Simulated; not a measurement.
Level of theory: DFT PBE, scalar-relativistic, plane waves, PAW. Settings: cutoff 420 eV, Γ-centred meshes spaced at most about 0.3 Å⁻¹, and about 0.25 Å⁻¹ or finer for metals (2π included), Gaussian smearing. No spin polarisation.

These are static total energies at zero pressure.

Problem. Order these relaxed structures of HfZr2Si2 by energy, lowest first, with the energy over the lowest of them.
A.

```cif
data_structure
_symmetry_space_group_name_H-M 'I4/mmm'
_symmetry_Int_Tables_number 139
_cell_length_a 4.0269
_cell_length_b 4.0269
_cell_length_c 11.9258
_cell_angle_alpha 90.000
_cell_angle_beta 90.000
_cell_angle_gamma 90.000
_cell_volume 193.38
loop_
_atom_site_label
_atom_site_type_symbol
_atom_site_symmetry_multiplicity
_atom_site_Wyckoff_symbol
_atom_site_fract_x
_atom_site_fract_y
_atom_site_fract_z
_atom_site_occupancy
Zr1 Zr 4 d 0.50000 0.00000 0.25000 1
Hf1 Hf 2 a 0.00000 0.00000 0.00000 1
Si1 Si 4 e 0.50000 0.50000 0.09514 1
```

B.

```cif
data_structure
_symmetry_space_group_name_H-M 'P-3m1'
_symmetry_Int_Tables_number 164
_cell_length_a 4.4179
_cell_length_b 4.4179
_cell_length_c 7.5041
_cell_angle_alpha 90.000
_cell_angle_beta 90.000
_cell_angle_gamma 120.000
_cell_volume 126.84
loop_
_atom_site_label
_atom_site_type_symbol
_atom_site_symmetry_multiplicity
_atom_site_Wyckoff_symbol
_atom_site_fract_x
_atom_site_fract_y
_atom_site_fract_z
_atom_site_occupancy
Zr1 Zr 2 d 0.33333 0.66667 0.72176 1
Hf1 Hf 1 b 0.00000 0.00000 0.50000 1
Si1 Si 2 c 0.00000 0.00000 0.84815 1
```

C.

```cif
data_structure
_symmetry_space_group_name_H-M 'P4/mmm'
_symmetry_Int_Tables_number 123
_cell_length_a 4.9271
_cell_length_b 4.9271
_cell_length_c 4.4806
_cell_angle_alpha 90.000
_cell_angle_beta 90.000
_cell_angle_gamma 90.000
_cell_volume 108.77
loop_
_atom_site_label
_atom_site_type_symbol
_atom_site_symmetry_multiplicity
_atom_site_Wyckoff_symbol
_atom_site_fract_x
_atom_site_fract_y
_atom_site_fract_z
_atom_site_occupancy
Zr1 Zr 2 f 0.50000 0.00000 0.00000 1
Hf1 Hf 1 b 0.00000 0.00000 0.50000 1
Si1 Si 1 c 0.50000 0.50000 0.00000 1
Si2 Si 1 d 0.50000 0.50000 0.50000 1
```

Solution. A (0 meV/atom), C (835 meV/atom), B (849 meV/atom). Forms: A I4/mmm; C P4/mmm; B P-3m1. Counting Si atoms around Hf and Zr (those within 1.25 times the shortest such distance or 1.15 times the sum of covalent radii, 1.27 where that leaves under three; a plus sign parts nearer from farther groups; the shortest distance is added where it exceeds 1.18 times the sum of covalent radii): A has Hf 8, Zr 4; C has Hf 4+8 from 3.5 Å, Zr 2+4; B has Hf 2, Zr 3. A holds Si–Si pairs (shortest 2.27 Å); C holds Si–Si chains (shortest 2.24 Å); B holds Si–Si pairs (shortest 2.28 Å). All come from invented guesses.

The k mesh leaves some 4 meV/atom of noise in the energy of each metallic cell. These runs have no spin–orbit coupling, which can matter for Hf. Cells relaxed within their symmetry can be saddle points. Some types were kept out of the candidates beforehand, so the set may lack a known form.
